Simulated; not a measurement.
input.yaml

```yaml
crystal:
  lattice:
    - [3.3610417741, 0.0, 0.0]
    - [-1.680520887, 2.9107475595, 0.0]
    - [0.0, 0.0, 11.5328418636]
  atoms:
    - { symbol: Sb, position: [0.0, 1.0, 1.0] }
    - { symbol: Sb, position: [0.0, 1.0, 0.5] }
    - { symbol: Sb, position: [0.3333333333, 0.6666666667, 0.25] }
    - { symbol: Sb, position: [0.6666666667, 0.3333333333, 0.75] }
hamiltonian:
  xc: r2scan
  pseudopotentials:
    kind: paw
    paw:
      Sb: "pseudopotentials/Sb.paw"
basis:
  ecutwfc: 500
  fft_grid_basis: typed
kpoints:
  mp_grid: { grid: [12, 12, 3], shift: [0, 0, 0] }
magnetization:
  spin_polarized: false
scf:
  occupations: { method: fermi_dirac, width: 0.1 }
  lower_state_search: "off"
output:
  stress: true
```

Output

```
Engine: dft, x86_64-unknown-linux-gnu
Pseudopotentials: kind: paw
Pseudopotential: Sb, paw, valence charge 15, recommended cutoff 500 eV (meta_gga) 
Functional definition: r2SCAN
  parameter k0 = 0.174
  parameter k1 = 0.065
  parameter a1 = 4.9479
  exchange = r2scan_x(k0 = k0, k1 = k1, a1 = a1)
  correlation = r2scan_c
Crystal: 4 atoms, lattice volume = 112.827 Å³
Basis set: ecut = 500 eV, 2839 PW (Γ), exchange–correlation on 100×100×360 points (64 copies of the dense FFT grid, shifted against one another)
Bands: 35, of which v1, the nominal top of the filled ones, is band 30 counted from 1 (29 counted from 0)
Symmetry: 24 space group operations
Space group: P63/mmc (ITA 194), of the structure as read, at distance tolerance 4.8e-5 Å
k-points: 38 of 432
Non-local potential: Sb, projectors of the file, l = 0: 2, l = 1: 2, l = 2: 2, l = 3: 2
PAW form: soft (Blöchl's): semilocal exchange-correlation on the pseudo side does not see the compensation charge
PAW frozen core: Sb, regenerated for the run's functional (the file was generated under x = pbe(κ = 0.804, μ = 0.2195149727645171), c = pbe(β = 0.06672455060314922))
PAW one-centre angular grid: Sb, 590 points (default); XC on 160 Gauss nodes
Initial density: superposition of atomic densities (neutral atoms: chi_scale 0, normalization atom), corrected by the library's trained network
Initial wavefunctions: pseudopotential atomic-orbital guess
Functional: x = r2scan, c = r2scan; τ floored in thin density (d = 2e-4 eV/Å³)
SCF iter   1: F=-25994.771801 eV  HF=-25994.749529 eV  |F-HF|=2.23e-2  |Δ(HF+E_count)|=         —  Δρ=4.53e-3  dr2=8.93e-3  dr2_τ=7.89e-4  ethr=1.77e-3  ⟨swp⟩=11.7  Hψ=13837  notcnv=0  defer=8
automatic band count: the SCF goes on with 40 bands, as 35 were too few: the levels above may hold too much charge
SCF iter   2: F=-25994.773545 eV  HF=-25994.771565 eV  |F-HF|=1.98e-3  |Δ(HF+E_count)|=   2.20e-2  Δρ=2.35e-3  dr2=2.98e-3  dr2_τ=5.36e-5  ethr=1.49e-5  ⟨swp⟩=2.8  Hψ=3245  notcnv=0  defer=50
SCF iter   3: F=-25994.774010 eV  HF=-25994.773763 eV  |F-HF|=2.47e-4  |Δ(HF+E_count)|=   2.20e-3  Δρ=7.34e-4  dr2=4.40e-4  dr2_τ=1.47e-5  ethr=4.96e-6  ⟨swp⟩=2.0  Hψ=1988  notcnv=0  defer=50
SCF iter   4: F=-25994.774111 eV  HF=-25994.774082 eV  |F-HF|=2.90e-5  |Δ(HF+E_count)|=   3.18e-4  Δρ=1.87e-4  dr2=3.67e-5  dr2_τ=4.80e-7  ethr=7.33e-7  ⟨swp⟩=2.0  Hψ=1991  notcnv=0  defer=50
SCF iter   5: F=-25994.774116 eV  HF=-25994.774115 eV  |F-HF|=1.85e-6  |Δ(HF+E_count)|=   3.29e-5  Δρ=5.02e-5  dr2=3.07e-6  dr2_τ=4.17e-8  ethr=6.12e-8  ⟨swp⟩=2.0  Hψ=1845  notcnv=0  defer=50
SCF iter   6: F=-25994.774117 eV  HF=-25994.774117 eV  |F-HF|=9.11e-9  |Δ(HF+E_count)|=   2.60e-6  Δρ=1.02e-5  dr2=1.31e-7  dr2_τ=1.66e-9  ethr=5.11e-9  ⟨swp⟩=2.0  Hψ=2524  notcnv=0  defer=50
SCF iter   7: F=-25994.774117 eV  HF=-25994.774117 eV  |F-HF|=8.73e-11  |Δ(HF+E_count)|=   6.10e-8  Δρ=3.86e-6  dr2=1.74e-8  dr2_τ=2.75e-10  ethr=1.67e-10  ⟨swp⟩=4.4  Hψ=4360  notcnv=0
SCF 1 converged in 7 iterations: F = -25994.774117 eV  dr2 = 1.74e-8
SCF converged after 7 iterations
Free energy (F): -25994.774117 eV
Harris-Foulkes:  -25994.774117 eV  (|F-HF|=8.73e-11)
Internal energy: -25994.696006 eV  (E = F + TS)
E sigma→0 (E₀):  -25994.735062 eV
Entropy (-TS):   -0.078111 eV (-19.528 meV/atom)
Fermi energy:    10.870796 eV
--- Per-component energies (eV) ---
  E_band       = -660.984160
  E_kinetic    = 820.086637
  E_local      = -5887.504307  (includes V_loc(G=0)·N_el)
  E_nonlocal   = 1448.011584
  E_hartree    = 2678.833176
  E_xc         = -507.261681
  E_vxc        = -409.195089  (∫ρ·V_xc dr)
  E_paw        = -18402.889982  (= ΣΔE_a)
  E_vpaw       = -2018.296636  (= ΣTr[D̂ρ^β])
  E_aug_tail   = -0.000003  (compensation charges beyond the density's cutoff)
  E_vtau       = 28.256566  (kinetic-family band-sum trace: ∫τ·v_τ [+ j·A + Jᵃ·Aᵃ] dr)
  E_ewald      = -6145.995579
  E_core_change = 2.024148  (= ΣΔE_core)
  E_smearing   = -0.078111  (= −TS)
  E_closure    = 0.000000  (closes the sum)
  Σ components = -25994.774117   (vs F -25994.774117, Δ=0.00e0)
--- Stress (GPa, compression-positive) ---
       -1.832098      -0.000000       0.000000
        0.000000      -1.832098       0.000000
        0.000000       0.000000      -2.220332
  P = ⅓ Tr σ = -1.9615 GPa (-19.615 kbar)
```

Launched by

```sh
dft run input.yaml --threads 1 --pin off --max-ram 3584MiB --backend cpu --events-out ev --progress --plain --runs-dir out
```

On 1 thread of Intel(R) Xeon(R) Platinum 8259CL CPU @ 2.50GHz (Skylake/Cascade Lake) (shared host) this took about 37 s of wall time and 32 s of CPU time.
